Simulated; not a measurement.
**ThOs2 (MgCu2 type): zero-pressure volume and bulk modulus with r²SCAN + rVV10**

The task here is to estimate one member of a computed series from the others.

Method: DFT r²SCAN + rVV10, scalar-relativistic, plane waves, PAW.

8 further runs of the same task are left out: 1 that didn't finish, 7 set aside as unsound or not needed.

### Starting point

Symmetry: Fd-3m, No. 227, cubic system. The conventional cell has a = 7.715 Å, b = 7.715 Å, c = 7.715 Å, α = 90.00°, β = 90.00°, γ = 90.00°. Th (site symmetry -43m) is surrounded by 12 Os at 3.20 Å and 4 Th at 3.34 Å. Os (site symmetry -3m) is surrounded by 6 Os at 2.73 Å.

Coordinates:

```cif
data_structure
_symmetry_space_group_name_H-M 'Fd-3m:1'
_symmetry_Int_Tables_number 227
_cell_length_a 7.7150
_cell_length_b 7.7150
_cell_length_c 7.7150
_cell_angle_alpha 90.000
_cell_angle_beta 90.000
_cell_angle_gamma 90.000
_cell_volume 459.21
loop_
_atom_site_label
_atom_site_type_symbol
_atom_site_symmetry_multiplicity
_atom_site_Wyckoff_symbol
_atom_site_fract_x
_atom_site_fract_y
_atom_site_fract_z
_atom_site_occupancy
Th1 Th 8 a 0.25000 0.25000 0.25000 1
Os1 Os 16 d 0.12500 0.62500 0.12500 1
```

At PBE, an earlier run found 0.65 GPa for this cell of 19.134 Å³/atom (6×6×6 mesh), a metal on this mesh.

Set-up of the first run:

input.yaml reads:

```yaml
crystal:
  lattice:
    - [0.0, 3.8575004176, 3.8575004176]
    - [3.8575004176, 0.0, 3.8575004176]
    - [3.8575004176, 3.8575004176, 0.0]
  atoms:
    - { symbol: Th, position: [0.75, 0.75, 0.75] }
    - { symbol: Th, position: [0.5, 0.5, 0.5] }
    - { symbol: Os, position: [0.125, 0.125, 0.125] }
    - { symbol: Os, position: [0.625, 0.125, 0.125] }
    - { symbol: Os, position: [0.125, 0.625, 0.125] }
    - { symbol: Os, position: [0.125, 0.125, 0.625] }
basis:
  ecutwfc: 500
  ecutrho_ratio: 4
kpoints:
  mp_grid: { grid: [6, 6, 6] }
hamiltonian:
  xc: r2scan
  dispersion: rvv10
scf:
  occupations: { method: gaussian, width: 0.05 }
output:
  forces: true
  stress: true
  eigenvalues: true
```

On the command line:

```console
dft run input.yaml --threads 8 --pin off --max-ram 12288MiB --backend cpu --events-out ev --progress --plain --runs-dir out
```

Steps of the session up to this table: At the given cell; Stepping to 18.619 Å³/atom; Stepping to 18.787 Å³/atom; Volume × 0.98 of the new zero; Volume × 1.02 of the new zero; Volume × 1.04 of the new zero; Volume × 1.06 of the new zero.

One table of the session follows, with a row left open; its other results are not shown here.

It belongs to the step «Energy and pressure against volume». 

```
volume (Å³/atom)  energy (meV/atom)  pressure (GPa)
          18.411               5.59            4.85
          18.787               0.00            0.00
          19.163               5.20           -4.36
          19.538                  ?               ?
          19.914              43.78          -11.81
```

Q: Estimate the row for volume (Å³/atom) = 19.538 from the others.

Worked estimate for «energy (meV/atom)». A straight line through the neighbours (19.163, 5.20) and (19.914, 43.78) gives 5.20 + (43.78 − 5.20) × (19.538 − 19.163) / (19.914 − 19.163) = 24.46; a parabola fitted to 3 rows on both sides gives 19.77.

As computed: energy (meV/atom): 20.13; pressure (GPa): -8.28. In «energy (meV/atom)» the line misses by +4.33 and the parabola by -0.36.

Run times: 8 of the runs behind this (inputs of 6 atoms) took 1 to 2.9 s of wall time each (median 2.6 s), on 8 threads of Arm Neoverse V2. Of these: PBE single point, 1 s. The hosts were shared with other jobs. The program was a development build.
